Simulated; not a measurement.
# WO₃ under strain: ¹⁷O NMR of the central transition

Cell: a diffraction structure from the COD, relaxed with PBE at fixed cell and then changed (x compressed by 3 %).

```
CELL_PARAMETERS angstrom
7.07906 0.00000 0.00000
-3.53953 6.32025 0.00000
0.00000 0.00000 3.89900
ATOMIC_POSITIONS crystal
W 0.50000 0.00000 0.00000
W 0.50000 0.50000 0.00000
W 0.00000 0.50000 0.00000
O 0.50000 0.00000 0.50000
O 0.50000 0.50000 0.50000
O 0.00000 0.50000 0.50000
O 0.21157 0.42313 0.00000
O 0.78843 0.21157 0.00000
O 0.57687 0.78843 0.00000
O 0.78843 0.57687 0.00000
O 0.21157 0.78843 0.00000
O 0.42313 0.21157 0.00000
```

Sites (sets of like atoms) are named by element and the number of their first atom in this list.

All values are calculated (DFT, PBE, plane waves and PAW, scalar-relativistic, 420 eV cutoff, Γ-centred 4×4×6 k-points, Fermi–Dirac smearing 0.02 eV), not measured.

¹⁷O has I = 5/2 and Q = -25.58 mb (Pyykkö 2018); at 14.1 T its Larmor frequency is ν₀ = 81.4 MHz. Only the quadrupole interaction is simulated: positions count from each site's isotropic chemical shift, and J coupling is left out, as are shift anisotropy and dipolar coupling, which fast spinning averages.

**Question.** Simulate the second-order pattern (fast magic-angle spinning, Gaussian broadening 0.05 kHz) of site O4 (2 W at 1.95 Å, angle 180°).

**Answer.** The calculation gives C_Q = -2.87 MHz and η = 0.09, so ν_Q = 0.430 MHz and the centre of gravity lies at -7.46 ppm (-0.607 kHz).

offset (kHz), height and a bar:
```
   -1.571          0 
   -1.507          4 #
   -1.444          6 ##
   -1.380          7 ##
   -1.316          7 ##
   -1.252          7 ##
   -1.189          7 ##
   -1.125          8 ##
   -1.061          8 ##
   -0.997         27 ########
   -0.933         83 #########################
   -0.870         73 ######################
   -0.806         55 ################
   -0.742         49 ###############
   -0.678         46 ##############
   -0.614         46 ##############
   -0.551         47 ##############
   -0.487         49 ###############
   -0.423         54 ################
   -0.359         63 ###################
   -0.295         92 ###########################
   -0.232        100 ##############################
   -0.168         30 #########
   -0.104          0
```

At O4 V_zz points along the line of its two bonds (within 1°).

Without spin–orbit coupling the gradients at and beside W can be off by some per cent, at some sites by more. With a gap of 0.6 eV on this mesh, small gradients can still move by 0.1 × 10²¹ V/m² or more as the k-mesh gets denser. At this changed cell the PBE pressure is 11 GPa. The atoms aren't relaxed in the changed cell (largest force 0.8 eV/Å).

The run behind this (12 atoms in its input) took 32 s of wall time on one thread of Arm Neoverse V2. The command was `dft run input.yaml --threads 1 --pin off --max-ram 2560MiB --backend cpu --events-out ev --progress --plain --runs-dir out`. The host was shared, and the program was a development build.
